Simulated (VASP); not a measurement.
Mg2H6Ru:

```
CELL_PARAMETERS angstrom
0.00000 3.20458 3.20458
3.20458 0.00000 3.20458
3.20458 3.20458 0.00000
ATOMIC_POSITIONS crystal
H 0.75800 0.24200 0.24200
H 0.24200 0.75800 0.24200
H 0.24200 0.75800 0.75800
H 0.75800 0.24200 0.75800
H 0.24200 0.24200 0.75800
H 0.75800 0.75800 0.24200
Ru 0.00000 0.00000 0.00000
Mg 0.25000 0.25000 0.25000
Mg 0.75000 0.75000 0.75000
```

The cell was built by a generator and needn't be a form met in nature.

- Program: VASP 6.6.1
- Task: relaxation of cell and atoms
- Functional: LDA
- Potentials or basis: VASP PAW LDA potentials, release 64 (H, Ru_pv, Mg)
- Cutoff: 600 eV
- k mesh: 8 × 8 × 8
- Occupations: fermi-dirac, width 0.1 eV
- Spin: no spin polarisation

At the start: pressure 18.0 GPa; volume 7.31 Å³/atom.

**Question.** Where does the relaxation end?

**Answer.** Over 9 steps the energy falls by 80.4 meV/atom and the volume is 7.63 Å³/atom (+4.3 %); space group Fm-3m (No. 225, to 0.05 Å).

Step by step:
| step | energy change (eV) | largest force (eV/Å) | pressure (GPa) | volume (Å³) |
| --- | --- | --- | --- | --- |
| 1 | 0.0000 | 2.1966 | 18.00 | 65.82 |
| 2 | -0.5392 | 0.6056 | -9.17 | 73.96 |
| 3 | -0.6987 | 0.1317 | -1.95 | 71.06 |
| 4 | -0.6987 | 0.1634 | -1.64 | 70.95 |
| 5 | -0.7115 | 0.1278 | -1.01 | 70.18 |
| 6 | -0.7218 | 0.0742 | 0.02 | 69.03 |
| 7 | -0.7228 | 0.0504 | 0.53 | 68.53 |
| 8 | -0.7231 | 0.0366 | -0.32 | 68.74 |
| 9 | -0.7234 | 0.0014 | 0.04 | 68.66 |

Final structure:
```
H Ru Mg
1.0
     0.00000    3.25000    3.25000
     3.25000    0.00000    3.25000
     3.25000    3.25000    0.00000
H Ru Mg
6 1 2
Cartesian
  1.6686 3.2500 3.2500
  3.2500 1.6686 3.2500
  4.8314 3.2500 3.2500
  3.2500 4.8314 3.2500
  3.2500 3.2500 1.6686
  3.2500 3.2500 4.8314
  0.0000 3.2500 3.2500
  1.6250 1.6250 1.6250
  4.8750 4.8750 4.8750
```

Run time: the LDA cell relaxation behind this (9 atoms in its input) took 4.1 min of wall time on one MPI rank of Intel Xeon Platinum 8259CL (Skylake/Cascade Lake). The command was `mpirun -np 1 vasp_std > vasp.out`. The host was shared with other jobs, which can slow a run.
